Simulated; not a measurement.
## PaSi2 in the MoSi2-type structure

Method: PBEsol, scalar-relativistic; collinear spin; PAW, 420 eV, 14×14×14 k-mesh, Gaussian smearing of 0.05 eV. The datasets are the program's generated set soft_2.

```
Pa Si
1.0
    -1.62781    1.62781    5.01419
     1.62781   -1.62781    5.01419
     1.62781    1.62781   -5.01419
Pa Si
1 2
Direct
  0.00000 0.00000 0.00000
  0.30162 0.30162 0.00000
  0.69838 0.69838 0.00000
```

This is a trial structure made by placing the elements on a prototype's sites, so it needn't be the stable form.

Magnetic state: non-magnetic, site spin moments none.

The cell above was scaled in volume, and shape and atoms were relaxed at each volume within its symmetry. Energies are counted from the cell above.

```json
{"V (Å³/atom)": "17.007", "ΔE (meV/atom)": "11.92", "P from the stress (GPa)": "5.52"}
{"V (Å³/atom)": "17.361", "ΔE (meV/atom)": "2.98", "P from the stress (GPa)": "2.68"}
{"V (Å³/atom)": "17.715", "ΔE (meV/atom)": "0.00", "P from the stress (GPa)": "0.14"}
{"V (Å³/atom)": "18.069", "ΔE (meV/atom)": "2.18", "P from the stress (GPa)": "-2.01"}
{"V (Å³/atom)": "18.424", "ΔE (meV/atom)": "8.88", "P from the stress (GPa)": "-4.03"}
```

Problem. Do the energies and the pressures agree? Compare −ΔE/ΔV between neighbouring points (1 meV/Å³ = 0.1602 GPa) with the mean of their pressures.

Solution. 
| interval (Å³/atom) | −ΔE/ΔV (GPa) | mean P (GPa) |
| --- | --- | --- |
| 17.01 to 17.36 | 4.0 | 4.1 |
| 17.36 to 17.72 | 1.3 | 1.4 |
| 17.72 to 18.07 | -1.0 | -0.9 |
| 18.07 to 18.42 | -3.0 | -3.0 |
They differ by 0.06 GPa at most.

Problem. What do the two routes give for V0, B0 and B0′?

Solution. A third-order Birch–Murnaghan fit of the energies: V0 = 17.73 Å³/atom, B0 = 116 GPa, B0′ = 5.9. A polynomial of P in ln V, with B = −dP/d ln V at P = 0: V0 = 17.74 Å³/atom, B0 = 116 GPa, B0′ = 5.1. B0′ isn't converged to its last digit.

B0·V0 = 116.2 GPa × 17.73 Å³ = 12.86 eV/atom sets the scale: near the minimum ΔE ≈ ½ B0 V0 x², with x = V/V0 − 1, and a pressure of 1.2 GPa squeezes the volume by about 1 %. At the ends of the curve: x = −4.1 % predicts 10.8 meV/atom and the run gives 11.9; x = +3.9 % predicts 9.7 meV/atom and the run gives 8.9. Compression costs more and expansion less than the parabola says, since the crystal stiffens as it shrinks; B0′ measures that.

Spin–orbit coupling, which matters for such heavy elements, is left out. The run wasn't fully tested for a lower electronic state. The starting moments died out; a magnetic state reached from other starts isn't excluded. The run is a metal.

Timing: 3 of the runs behind this (inputs of 3 atoms) took 22 to 36 s of wall time each, on 4 threads (processor not recorded). The program was a development build.
